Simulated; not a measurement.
BaTe (zincblende), relaxed with r2SCAN in a PAW code: it is cubic, F-43m (No. 216); a = 7.828 Å in the conventional setting, 59.97 Å³ an atom. Around Ba lie 4 Te at 3.39 Å; around Te lie 4 Ba at 3.39 Å. The primitive cell holds 2 atoms in 119.93 Å³. The calculation is non-magnetic, and the structure need not be a phase that has been made.

Computed values: HSE06+SOC (4×4×4) gives a least gap of 3.13 eV and a least direct gap of 3.51 eV. r2SCAN's ε∞ is 3.71. On the PBEsol cell (Ω = 114.38 Å³ for two atoms) PBEsol gives ω_TO = 110.3 cm⁻¹, Z* = ±2.043 and ε∞ = 4.082.

Task: What is the density?

Result: The cell holds 1 Ba, 1 Te: M = 1×137.327 + 1×127.600 = 264.93 u in V = 119.93 Å³. ρ = 1.66054 × M/V = 1.66054 × 264.93/119.93 = 3.668 g/cm³, for the static r2SCAN lattice.

Task: At what wavelength does absorption set in by HSE06+SOC, excitons left aside?

Result: λ = 1239.84 eV nm/E: 396 nm for the least gap, where it needs phonons and is weak, and 353 nm for direct transitions.

Task: What refractive index and reflectivity at normal incidence follow, below the gap and above the phonons?

Result: n = √3.71 = 1.926; R = ((n − 1)/(n + 1))² = (0.926/2.926)² = 10.0 % a face.

Task: Work out the longitudinal frequency.

Result: ω_LO² − ω_TO² = 4π Z*² e²/(ε∞ μ Ω), with μ = 137.33×127.60/264.93 = 66.143 u and e² = 14.400 eV Å; √(eV/(u Å²)) is 521.47 cm⁻¹. That gives 6.65e+03 cm⁻², so ω_LO = √(110.3² + 6.65e+03) = 137.2 cm⁻¹; the program prints 137.2.

Task: What static dielectric constant follows from Lyddane-Sachs-Teller, and how strong is the polar coupling 1/ε∞ − 1/ε⁰?

Result: ε⁰ = ε∞ (ω_LO/ω_TO)² = 4.082 × (137.2/110.3)² = 6.31 (the run: 6.31). 1/ε∞ − 1/ε⁰ = 0.2450 − 0.1584 = 0.0866, the factor that enters the Fröhlich constant.

Only the levels marked +SOC include spin-orbit coupling.

The meshes of the hybrids are coarse, so their gaps aren't converged to the digits shown.

Timing: 8 timed runs behind this took 4.1 s to 9 min of wall time each (median 13 s), on 2 threads of Arm Neoverse N1. For example: PBE band structure (2 atoms), 7.4 s; PBE relaxation (2 atoms), 11 s; PBEsol relaxation (2 atoms), 11 s; r2SCAN relaxation (2 atoms), 16 s; PBEsol phonon run, 76 s. Launch command: `dft run input.yaml --threads 2 --pin off --max-ram 2211MiB --backend cpu --events-out ev --progress --plain --runs-dir out`. Each time covers all that its run computed. The hosts were shared, so the times are rough. The program was a development build.
